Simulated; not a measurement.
Levels of theory for Ca3SiO (antiperovskite)

All numbers come from an electronic-structure code. Spin-unpolarised throughout. Whether this structure exists isn't addressed.

Structure: Ca3SiO built on the antiperovskite prototype, at its r2SCAN minimum. It is cubic, Pm-3m (No. 221); conventional cell a = 4.696 Å, 20.71 Å³ an atom. Si is surrounded by 12 Ca at 3.32 Å; O is surrounded by 6 Ca at 2.35 Å; Ca is surrounded by 2 O at 2.35 Å and 4 Si at 3.32 Å.

```cif
data_structure
_symmetry_space_group_name_H-M 'P 1'
_symmetry_Int_Tables_number 1
_cell_length_a 4.6961
_cell_length_b 4.6961
_cell_length_c 4.6961
_cell_angle_alpha 90.000
_cell_angle_beta 90.000
_cell_angle_gamma 90.000
_cell_volume 103.57
loop_
_atom_site_label
_atom_site_type_symbol
_atom_site_fract_x
_atom_site_fract_y
_atom_site_fract_z
_atom_site_occupancy
Si1 Si 0.00000 0.00000 0.00000 1
O1 O 0.50000 0.50000 0.50000 1
Ca1 Ca 0.50000 0.50000 0.00000 1
Ca2 Ca 0.50000 0.00000 0.50000 1
Ca3 Ca 0.00000 0.50000 0.50000 1
```

Relaxed lattice by functional, symmetry kept:

| functional | k mesh | a (Å) | volume (Å³/atom) |
| --- | --- | --- | --- |
| PBE | 6×6×6 | 4.717 | 20.99 |
| r2SCAN | 6×6×6 | 4.696 | 20.71 |
| PBEsol | 6×6×6 | 4.657 | 20.20 |
| LDA | 6×6×6 | 4.597 | 19.43 |

On this one geometry the levels give:
```json
{"level": "LDA", "k mesh": "6×6×6", "gap (eV)": "none (overlap 0.07)", "kind": "–", "edges": "–", "least direct gap (eV)": "–"}
{"level": "PBE", "k mesh": "6×6×6", "gap (eV)": "none (overlap 0.03)", "kind": "–", "edges": "–", "least direct gap (eV)": "–"}
{"level": "r2SCAN", "k mesh": "6×6×6", "gap (eV)": "0.18", "kind": "direct", "edges": "Γ", "least direct gap (eV)": "0.18"}
{"level": "HSE06", "k mesh": "4×4×4", "gap (eV)": "0.48", "kind": "direct", "edges": "Γ", "least direct gap (eV)": "0.48"}
```
All runs use a smearing of 0.02 eV.
Wave cutoffs: 420 eV, 500 eV (r2SCAN).
Points off the special ones are mesh points or PBE's searched band edges, reused at the other levels.

HSE06 gives a direct gap of 0.48 eV at Γ.

The levels disagree on the kind of gap: direct with r2SCAN, HSE06; no gap with LDA, PBE.

Gaps or overlaps of about a tenth of an eV are at the limit of these meshes: between the points read a gap can be smaller or closed.

The meshes of the hybrids are coarse, so their gaps aren't converged to the digits shown.

Run times: 8 timed runs behind this (inputs of 5 atoms) took 1.3 to 13 s of wall time each (median 5.5 s), on 2 threads of AMD EPYC 7R13 (Zen 3), plus one NVIDIA H100 GPU for one of the runs. Among them: LDA single point, 1.3 s on 2 threads; PBE band structure, 2.5 s on 2 threads; PBEsol relaxation, 5.2 s on 2 threads; LDA relaxation, 5.8 s on 2 threads; r2SCAN relaxation, 10 s on 2 threads; HSE06 single point, 13 s on one NVIDIA H100 GPU, with 2 threads. This isn't a like-for-like benchmark. The hosts were shared, and the program was a development build.
